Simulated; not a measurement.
# ThSb (rocksalt): zero-pressure volume and bulk modulus with LDA

Aim: take the cell of ThSb (rocksalt) to zero pressure with LDA, then fit an equation of state.

Computed with an electronic-structure code (DFT LDA, scalar-relativistic, plane waves, PAW, unless a step's input says otherwise).

2 further runs of the same task are left out: 1 for a known fault of the program, 1 that didn't finish.

## (1) Starting point

The structure is cubic, space group Fm-3m (No. 225). The conventional cell has a = 6.318 Å, b = 6.318 Å, c = 6.318 Å, α = 90.00°, β = 90.00°, γ = 90.00°. Around Th (site symmetry m-3m) lie 6 Sb at 3.16 Å. Sb (site symmetry m-3m) has 6 Th at 3.16 Å as nearest neighbours.

As a file:

```
CELL_PARAMETERS angstrom
0.00000 3.15900 3.15900
3.15900 0.00000 3.15900
3.15900 3.15900 0.00000
ATOMIC_POSITIONS crystal
Th 0.50000 0.50000 0.50000
Sb 0.00000 0.00000 0.00000
```

An earlier run on this cell at PBE gave 2.12 GPa at 31.525 Å³/atom (6×6×6 mesh), metallic.

## (2) At the given cell

File input.yaml:

```yaml
crystal:
  lattice:
    - [0.0, 3.158998374, 3.158998374]
    - [3.158998374, 0.0, 3.158998374]
    - [3.158998374, 3.158998374, 0.0]
  atoms:
    - { symbol: Th, position: [0.5, 0.5, 0.5] }
    - { symbol: Sb, position: [0.0, 0.0, 0.0] }
basis:
  ecutwfc: 420
  ecutrho_ratio: 4
kpoints:
  mp_grid: { grid: [6, 6, 6] }
hamiltonian:
  xc: lda
scf:
  occupations: { method: gaussian, width: 0.05 }
output:
  forces: true
  stress: true
  eigenvalues: true
```

Started as:

```sh
$ dft run input.yaml --threads 4 --pin off --max-ram 6144MiB --backend cpu --events-out ev --progress --plain --runs-dir out
```

Further steps of the session: A step to a new volume; A step to a new volume; Volume × 0.98 of the new zero; Volume × 1.02 of the new zero; Volume × 1.04 of the new zero; Volume × 1.06 of the new zero.

What does the calculation give? Wanted: V0; B0; gap on the mesh.

As calculated:

| quantity | value |
| --- | --- |
| V0 | 30.651 Å³/atom |
| B0 | 91 GPa |
| gap on the mesh | none (metal) |
| time in all | 3.7 s |

**Reading.** LDA puts the minimum at 30.65 Å³/atom, -2.8 % from the cell given, which stood at 2.1 GPa under PBE, with a bulk modulus of 91 GPa. The PAW datasets were made for PBE. Spin–orbit coupling is left out, though the cell holds Th; in elements this heavy it can shift levels and gaps by tenths of an eV.

Wall-clock times with 2 atoms in the input, where recorded: PBE single point, 0.47 s; LDA single point (7 runs), 0.49 to 0.54 s each. They ran on 4 threads of Arm Neoverse V2. The times give a sense of scale, and aren't a controlled comparison. The hosts were shared, so the times are rough. The program was a development build.
